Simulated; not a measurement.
Level of theory: DFT PBE, scalar-relativistic, plane waves, PAW. Settings: cutoff 420 eV, Γ-centred meshes spaced at most about 0.3 Å⁻¹, and about 0.25 Å⁻¹ or finer for metals (2π included), Gaussian smearing. No spin polarisation.

All energies are static (0 K, no zero-point motion).

Compare these two cells of LiZr₂N₂, each relaxed at this level.

A. Space group P-3m1 (No. 164), trigonal, a = 3.609 Å, c = 8.290 Å. Li has 6 Zr at 3.55 Å, 6 Li at 3.61 Å and 6 N at 3.84 Å; around Zr lie 4 N at 2.11–2.19 Å, 3 Zr at 3.28 Å and 3 Li at 3.55 Å; N has 4 Zr at 2.11–2.19 Å, 3 N at 2.78 Å, 6 N at 3.61 Å and 3 Li at 3.84 Å.

B. Space group I4/mmm (No. 139), tetragonal, a = 3.953 Å, c = 10.343 Å. Around Li lie 8 N at 3.25 Å and 10 Zr at 3.30–3.43 Å; Zr has 4 N at 2.15 Å, 4 Zr at 3.26 Å and 5 Li at 3.30–3.43 Å; N has 4 Zr at 2.15 Å, 4 N at 2.80 Å and 4 Li at 3.25 Å.

Question: Which would you expect to be lower, and how large is the difference?

Answer: B is lower, by 81 meV/atom. A has space group P-3m1 (No. 164), 18.7 Å³/atom and no gap on its mesh; B has space group I4/mmm (No. 139), 16.2 Å³/atom and no gap. Counting N atoms around Li and Zr (those within 1.25 times the shortest such distance or 1.15 times the sum of covalent radii; the shortest distance is added where it is long for a bond), A has Li 6 from 3.8 Å, Zr 4 and B has Li 8 from 3.3 Å, Zr 4. The denser one is the lower, and pressure would at first widen the difference. Both come from invented guesses. The lowest form computed isn't among them: it has space group R-3m (No. 166), 15.0 Å³/atom and lies 20 meV/atom below the best shown.

A magnetic state wasn't ruled out in cells without spin, among them P-3m1, I4/mmm. Cells relaxed within their symmetry can be saddle points. Some candidate types were left out of the draw beforehand, so a known form may be missing.
